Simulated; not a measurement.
Si5Ge as one 6-atom ordering (P3m1) on the diamond lattice, relaxed with r2SCAN, was run in a plane-wave code under altered settings. All numbers are computed, without spin polarisation but where a row says otherwise.

```xyz
6
Lattice="3.8731 0.0000 0.0000 -1.9366 3.3542 0.0000 0.0000 0.0000 9.4848" Properties=species:S:1:pos:R:3 pbc="T T T"
Si    0.0000    0.0000   -0.0308
Si    1.9366    1.1181    6.3219
Si    0.0000    2.2361    3.1933
Si    1.9366    1.1181    8.6815
Si    0.0000    2.2361    5.5451
Ge    0.0000    0.0000    2.3723
```

The base run's other keys:
```yaml
kpoints:
  mp_grid: { grid: [6, 6, 2] }
hamiltonian:
  xc: pbe
scf:
  occupations: { method: fixed }
  n_extra_bands: 5
```

It takes 6 iterations with 2431 plane waves at 420 eV and 14 k points, and leaves a mean stress of +1.67 GPa. The gap over this mesh is 0.646 eV. It ran on 4 threads of Arm Neoverse N1, on a shared host.

Outcomes, with energy and stress as changes against the base:
```
                                setting            outcome  ΔF (meV/atom)  Δ mean stress (GPa)  gap on the mesh (eV)  iterations  wall time
        kpoints.mp_grid.grid: [5, 5, 5]          converged          +10.3                +0.06                 0.541           6      2.9 s
 scf.occupations: methfessel_paxton 0.2  converged, warned            0.0                 0.00                 0.645           6      1.9 s
       scf.mixing.preconditioner: resta          converged            0.0                 0.00                 0.646           6      2.1 s
scf.occupations: methfessel_paxton 0.05          converged            0.0                 0.00                 0.646           6      2.1 s
     kpoints.mp_grid.shift: [0, 0, 0.5]          converged           -0.1                +0.01                 0.815           6      1.8 s
         crystal.symmetry.detect: false          converged            0.0                 0.00                 0.646           6        5 s
             hamiltonian.dispersion: d4          converged           -330                -2.52                 0.646           6      2.2 s
                  scf.mixing.beta: 0.05          converged            0.0                 0.00                 0.645          10      2.5 s
      scf.mixing.preconditioner: kerker          converged            0.0                 0.00                 0.645           8      2.2 s
       scf.occupations: fermi_dirac 0.2          converged           -2.5                -0.06                 0.652           7        2 s
         scf.occupations: gaussian 0.05          converged            0.0                 0.00                 0.646           6      2.1 s
                    basis.ecutwfc: -100            refused              –                    –                     –           –     0.08 s
```
A dash marks a value that wasn't obtained or can't be compared. Stress is positive in compression. The base took 2.1 s.

- kpoints.mp_grid.grid: [5, 5, 5]. The free energy moves by +10.3 meV an atom, the mean stress by +0.06 GPa and the gap on the mesh by -0.104 eV (to 0.541). The mesh is too coarse.
- scf.occupations: methfessel_paxton 0.2. Energy, stress and gap stay within 1 meV an atom, 0.1 GPa and 0.005 eV of the base. The term −TS is +0.3 meV an atom, of a sign that arises since this scheme's broadening is partly negative. Warned: smearing energy in gap.
- kpoints.mp_grid.shift: [0, 0, 0.5]. The free energy moves by -0.1 meV an atom, the mean stress by +0.01 GPa and the gap on the mesh by +0.169 eV (to 0.815). The gap changes mostly because other points are sampled; a mesh that misses a band edge overestimates it.
- hamiltonian.dispersion: d4. The free energy moves by -330 meV an atom, the mean stress by -2.52 GPa and the gap on the mesh by 0.000 eV (to 0.646). A pairwise correction adds to energy, forces and stress and leaves the bands alone.
- scf.occupations: fermi_dirac 0.2. The free energy moves by -2.5 meV an atom, the mean stress by -0.06 GPa and the gap on the mesh by +0.007 eV (to 0.652). The term −TS is -9.4 meV an atom. The width begins to be felt.
- basis.ecutwfc: -100. The program doesn't start. Error: invalid value for `basis.ecutwfc`: must be finite and > 0; got -100 eV

Within 1 meV an atom, 0.1 GPa and 0.005 eV of the base stay: scf.occupations: methfessel_paxton 0.2; scf.mixing.preconditioner: resta; scf.occupations: methfessel_paxton 0.05; crystal.symmetry.detect: false; scf.mixing.beta: 0.05; scf.mixing.preconditioner: kerker; scf.occupations: gaussian 0.05.

Spin-orbit coupling is left out.
